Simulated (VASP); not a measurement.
Crystal: GePd.

```
Ge Pd
1.0
     3.17167    0.00000    0.00000
     0.00000    3.17167    0.00000
     0.00000    0.00000    3.17167
Ge Pd
1 1
Direct
  0.00000 0.00000 0.00000
  0.50000 0.50000 0.50000
```

The cell was built by a generator and needn't be a form met in nature.

```yaml
Program: VASP 6.6.1
Task: relaxation of cell and atoms
Functional: LAK
Potentials_or_basis: VASP PAW PBE potentials, release 64 (Ge_d, Pd)
Cutoff: 600 eV
k_mesh: 8 × 8 × 8
Occupations: gaussian, width 0.05 eV
Spin: no spin polarisation
```

At the start: pressure 4.4 GPa; volume 15.95 Å³/atom.

Problem. Where does the relaxation end?

Solution. Over 4 steps the energy falls by 6.8 meV/atom and the volume is 16.56 Å³/atom (+3.8 %); space group Pm-3m (No. 221, to 0.05 Å).

The path:
```csv
step,energy change (eV),largest force (eV/Å),pressure (GPa),volume (Å³)
1,0.0000,0.0000,4.40,31.91
2,-0.0058,0.0000,-2.35,33.97
3,-0.0137,0.0000,0.39,32.99
4,-0.0136,0.0000,-0.02,33.13
```

Final structure:
```
Ge Pd
1.0
     3.21169    0.00000    0.00000
     0.00000    3.21169    0.00000
     0.00000    0.00000    3.21169
Ge Pd
1 1
Direct
  0.00000 0.00000 0.00000
  0.50000 0.50000 0.50000
```

Caveat: the PAW data sets were made with another functional, which shifts forces and pressure a little.

Run time: the LAK cell relaxation behind this (2 atoms in its input) needed 7.6 min (wall time) on one MPI rank of Intel Xeon Platinum 8488C (Sapphire Rapids). Launch command: `mpirun -np 1 vasp_std > vasp.out`. The host was shared with other jobs.
